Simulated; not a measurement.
The calculation used DFT PBE, scalar-relativistic, plane waves, PAW. All cells share a 420 eV cutoff and Γ-centred k meshes spaced at most about 0.3 Å⁻¹ (about 0.25 or finer for metals, 2π included). No spin polarisation.

Temperature and zero-point effects are left out.

Compare these two cells of Nb2Sn2S, each relaxed at this level.

A.

```yaml
crystal:
  lattice:
    - [-1.85597, 1.85597, 8.07441]
    - [1.85597, -1.85597, 8.07441]
    - [1.85597, 1.85597, -8.07441]
  atoms:
    - { symbol: Nb, position: [0.75000, 0.25000, 0.50000] }
    - { symbol: Nb, position: [0.25000, 0.75000, 0.50000] }
    - { symbol: Sn, position: [0.59707, 0.59707, 0.00000] }
    - { symbol: Sn, position: [0.40293, 0.40293, 0.00000] }
    - { symbol: S, position: [0.00000, 0.00000, 0.00000] }
```

B.

```yaml
crystal:
  lattice:
    - [-1.96686, 1.96686, 6.95923]
    - [1.96686, -1.96686, 6.95923]
    - [1.96686, 1.96686, -6.95923]
  atoms:
    - { symbol: Nb, position: [0.40673, 0.40673, 0.00000] }
    - { symbol: Nb, position: [0.59327, 0.59327, 0.00000] }
    - { symbol: Sn, position: [0.75000, 0.25000, 0.50000] }
    - { symbol: Sn, position: [0.25000, 0.75000, 0.50000] }
    - { symbol: S, position: [0.00000, 0.00000, 0.00000] }
```

Question: Which placement of the atoms is lower in energy, and by how much?

Answer: B is lower, by 82 meV/atom. The two share one framework of sites and differ in which element sits where. A has space group I4/mmm (No. 139), 22.3 Å³/atom and no gap on its mesh; B has space group I4/mmm (No. 139), 21.5 Å³/atom and no gap. Counting Nb or Sn atoms around S (for each partner element, those within 1.25 times its shortest distance or 1.15 times the sum of covalent radii, where it is the nearest in units of that sum or under 1.3; the shortest distance is added where it exceeds 1.18 times the sum of covalent radii), A has S 8 from 3.1 Å and B has S 8. The denser one is the lower, and pressure would at first widen the difference. Even the lower one lies +0.38 eV/atom against the reference forms of the elements (uncorrected), so neither is stable at this level. In A, Nb is surrounded by 4 Nb at 2.62 Å and 4 Sn at 3.09 Å; Sn is surrounded by 4 S at 3.06 Å, 4 Nb at 3.09 Å, 1 Sn at 3.14 Å and 4 Sn at 3.71 Å; S has 8 Sn at 3.06 Å. In B, Nb has 1 Nb at 2.60 Å, 4 Sn at 2.94 Å and 4 S at 3.07 Å; Sn is surrounded by 4 Sn at 2.78 Å and 4 Nb at 2.94 Å; S is surrounded by 8 Nb at 3.07 Å. Both come from invented guesses. The lowest form computed isn't among them: it has space group P-3m1 (No. 164), 21.1 Å³/atom and lies 0.63 eV/atom below the best shown.
